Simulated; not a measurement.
Computed with DFT PBE, scalar-relativistic, plane waves, PAW. Settings: cutoff 420 eV, Γ-centred meshes spaced at most about 0.3 Å⁻¹, and about 0.25 Å⁻¹ or finer for metals (2π included), Gaussian smearing. No spin polarisation.

Each guess is relaxed in cell and atoms at zero pressure, on a coarse mesh first where it starts far from rest and then on a converged one. The steps can't lower the symmetry of the start, but it can rise. Energies are static (0 K, no zero-point motion).

Two unrelaxed guesses for BeTe5:

A.

```xyz
6
Lattice="6.5144 0.0000 0.0000 -3.2572 5.6416 0.0000 0.0000 0.0000 5.2791" Properties=species:S:1:pos:R:3 pbc="T T T"
Be    0.0000    0.0000    0.0000
Te    3.2572    0.0000    2.6396
Te    1.6286    2.8208    2.6396
Te   -1.6286    2.8208    2.6396
Te    0.0000    3.7611    0.0000
Te    3.2572    1.8805    0.0000
```

B.

```xyz
6
Lattice="6.5314 0.0000 0.0000 -3.2657 5.6563 0.0000 0.0000 0.0000 5.9168" Properties=species:S:1:pos:R:3 pbc="T T T"
Be    0.0000    0.0000    2.9584
Te    0.0000    3.7709    2.9584
Te   -2.2484    3.8943    0.0000
Te    4.4967    0.0000    0.0000
Te    1.0173    1.7621    0.0000
Te    3.2657    1.8854    2.9584
```

**Question.** Which guess leads to the lower structure, and by how much?

**Answer.** B ends lower, by 0.55 eV/atom. A: P6/mmm at 32.3 Å³/atom → P6/mmm at 33.7 Å³/atom; B: P-62m at 36.4 Å³/atom → P-62m at 28.2 Å³/atom. Counting Te atoms around Be (those within 1.25 times the shortest such distance or 1.15 times the sum of covalent radii, 1.27 where that leaves under three; the shortest distance is added where it exceeds 1.18 times the sum of covalent radii), the end of A has Be 18 from 4.0 Å and the end of B has Be 6. End of A. Conventional cell: a = 6.856 Å, c = 4.961 Å. Around Be lie 6 Te at 3.96 Å and 12 Te at 4.23 Å (long against the sum of covalent radii); Te on a site of symmetry mmm is surrounded by 4 Te at 3.17 Å, 4 Te at 3.43 Å and 4 Be at 4.23 Å; Te on a site of symmetry -6m2 has 6 Te at 3.17 Å, 3 Te at 3.96 Å and 3 Be at 3.96 Å. End of B. Conventional cell: a = 7.218 Å, c = 3.748 Å. Around Be lie 6 Te at 2.64 Å, 2 Be at 3.75 Å and 6 Te at 4.17 Å; Te on a site of symmetry -6 is surrounded by 6 Te at 3.30 Å, 2 Te at 3.75 Å, 3 Te at 4.17 Å and 3 Be at 4.17 Å; around Te on a site of symmetry m2m lie 2 Be at 2.64 Å and 6 Te at 3.22–3.30 Å.

Ends held by symmetry can be saddle points. Even the lowest of the cells shown lies +0.26 eV/atom against the elements. Spin–orbit coupling, which can matter for Te, is left out. Be atoms have no neighbour within bonding distance in P6/mmm, so such a cell has in effect fallen apart. Some types were kept out of the candidates beforehand, so the set may lack a known form.
